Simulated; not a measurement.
The calculation used DFT PBE, scalar-relativistic, plane waves, PAW. All cells share a 420 eV cutoff and Γ-centred k meshes spaced at most about 0.3 Å⁻¹ (about 0.25 or finer for metals, 2π included). Spin is collinear in cells that carry moments; the others ran without spin or lost their moments.

All energies are static (0 K, no zero-point motion).

Compare these two cells of TiAl4Ni3, each relaxed at this level.

A. (no moments)

```xyz
8
Lattice="2.8799 0.0000 0.0000 0.0000 2.8799 0.0000 0.0000 0.0000 12.6676" Properties=species:S:1:pos:R:3 pbc="T T T"
Ti    1.4399    1.4399    0.0000
Al    0.0000    0.0000   10.6952
Al    0.0000    0.0000    1.9724
Al    0.0000    0.0000    4.8817
Al    0.0000    0.0000    7.7859
Ni    1.4399    1.4399    3.4326
Ni    1.4399    1.4399    6.3338
Ni    1.4399    1.4399    9.2349
```

B. (parallel moments up to 0.9 μB)

```xyz
8
Lattice="-2.9882 2.9882 2.9882 2.9882 -2.9882 2.9882 2.9882 2.9882 -2.9882" Properties=species:S:1:pos:R:3 pbc="T T T"
Al    1.4941   -1.4941    1.4941
Al    1.4941    1.4941    1.4941
Al    1.4941    1.4941   -1.4941
Al   -1.4941    1.4941    1.4941
Ti    0.0000    0.0000    0.0000
Ni    0.0000    2.9882    0.0000
Ni    0.0000    0.0000    2.9882
Ni    2.9882    0.0000    0.0000
```

**Question.** Which would you expect to be lower, and how large is the difference?

**Answer.** A is lower, by 166 meV/atom. A has space group P4/mmm (No. 123), 13.1 Å³/atom and no gap on its mesh; B has space group Im-3m (No. 229), 13.3 Å³/atom and no gap. Counting all near atoms (those within 1.25 times the shortest distance at each site; a plus sign parts nearer from farther groups; a slash parts the counts of unlike sites), A has Ti 12+2, Al 4+9/8+6, Ni 8+5/8+6 and B has Ti 8+6, Al 8+6, Ni 8+6. Their magnetic states differ too. In A, Ti has 8 Al at 2.83 Å and 4 Ti at 2.88 Å; around Al on its first site lie 4 Ni at 2.51 Å, 4 Ti at 2.83 Å and 5 Al at 2.88–2.91 Å; Ni on a site of symmetry 4mm is surrounded by 8 Al at 2.50–2.51 Å and 5 Ni at 2.88–2.90 Å; 2 more sites not described. In B, Al has 2 Ti at 2.59 Å, 6 Ni at 2.59 Å and 6 Al at 2.99 Å; Ti is surrounded by 8 Al at 2.59 Å and 6 Ni at 2.99 Å; around Ni lie 8 Al at 2.59 Å, 2 Ti at 2.99 Å and 4 Ni at 2.99 Å. Both come from invented guesses. Shaken at random and relaxed again, A came back. Checks on A: no imaginary mode at Γ (other wave vectors untested).

Another magnetic order may lie lower. Cells without such a test can be saddle points.

Both cells are B2 NiAl derivatives with Ti on the Ni sublattice, and in both every Ti and Ni has eight Al nearest neighbours. The 166 meV/atom therefore can't come from a larger number of Ni–Al or Ti–Al contacts. What differs is how well the bonds fit. In B, cubic symmetry fixes every site and forces Ti–Al and Ni–Al to the same 2.59 Å, too short for the larger Ti and stretched for Ni. Layering in A lets the spacing open around Ti, to 2.83 Å, while Ni–Al contracts to 2.50–2.51 Å, which favours Ni d–Al sp hybridisation. Relief of this size mismatch is probably the main reason A is lower, with Ti–Ti d bonding within the Ti planes a possible further contribution. The moments in B suggest narrower d states near the Fermi level, but spin polarisation doesn't make up the deficit. Ti in NiAl is known to prefer the Al sublattice, an arrangement neither cell tests, so the result ranks two Ti patterns on the Ni sublattice and doesn't identify the ground state.
